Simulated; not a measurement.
Method: DFT PBE, scalar-relativistic, plane waves, PAW. All cells share a 420 eV cutoff and Γ-centred k meshes spaced at most about 0.3 Å⁻¹ (2π included). No spin polarisation.

All energies are static (0 K, no zero-point motion).

Two forms of GaAs3 were relaxed alike.

A.

```xyz
8
Lattice="3.9683 0.0000 0.0000 -1.9841 3.4366 0.0000 0.0000 0.0000 13.4545" Properties=species:S:1:pos:R:3 pbc="T T T"
Ga    0.0000    2.2911    1.1350
Ga    1.9841    1.1455    4.4990
As    0.0000    2.2911    3.6661
As    1.9841    1.1455    7.0363
As    0.0000    0.0000    0.2089
As    0.0000    0.0000    8.2185
As    0.0000    2.2911   10.2578
As    1.9841    1.1455   11.5043
```

B.

```xyz
4
Lattice="3.9658 0.0000 0.0000 -1.9829 3.4345 0.0000 0.0000 0.0000 6.7887" Properties=species:S:1:pos:R:3 pbc="T T T"
Ga    0.0000    2.2897    1.0248
As    0.0000    2.2897    3.5622
As    0.0000    0.0000    0.1222
As    1.9829    1.1448    4.7611
```

Question: Which form is favoured at zero pressure, and by what margin per atom?

Answer: A is lower, by 26 meV/atom. A has space group P3m1 (No. 156), 22.9 Å³/atom and a gap of 0.13 eV on its mesh; B has space group P3m1 (No. 156), 23.1 Å³/atom and a gap of 0.13 eV. A and B both hold As–As nets. In A, around Ga on its first site lie 4 As at 2.47–2.53 Å; around Ga on its second site lie 4 As at 2.44–2.54 Å; around As on its first site lie 4 Ga at 2.44–2.53 Å; 5 more sites not described. In B, around Ga lie 4 As at 2.46–2.54 Å; As on its first site has 1 Ga at 2.54 Å and 3 As at 2.58 Å; around As on its second site lie 3 Ga at 2.46 Å; 1 more site not described. Both come from invented guesses.

Weakly bound directions are ill-defined at this level, which has no dispersion term (P3m1 at 22.9 Å³/atom, P3m1 at 23.1 Å³/atom), and this can change margins and order among such cells. Kohn–Sham gaps at this level usually fall short of measured ones. Cells relaxed within their symmetry can be saddle points.

The two forms have the same number of short Ga–As and As–As bonds per formula unit, so the 26 meV/atom in favour of A comes from how those bonds are arranged. In B, single GaAs layers alternate with arsenic-like puckered nets. A gathers its gallium into a thicker zinc-blende-like slab, where one As has four Ga neighbours, and leaves a separate As bilayer. This better local compensation between four-bonded Ga and As probably helps A, but differences in the weak As···As contacts between layers could also contribute to the margin.

Both forms satisfy the octet rule, with four-bonded Ga and As and a lone pair on each three-bonded As, which fits the small gap found in each. The preference for A suggests a tendency to separate into GaAs and arsenic, in line with GaAs being the only established compound of this binary system. Without the energies of those two phases, the ordering of A and B doesn't show that GaAs3 would resist decomposition.
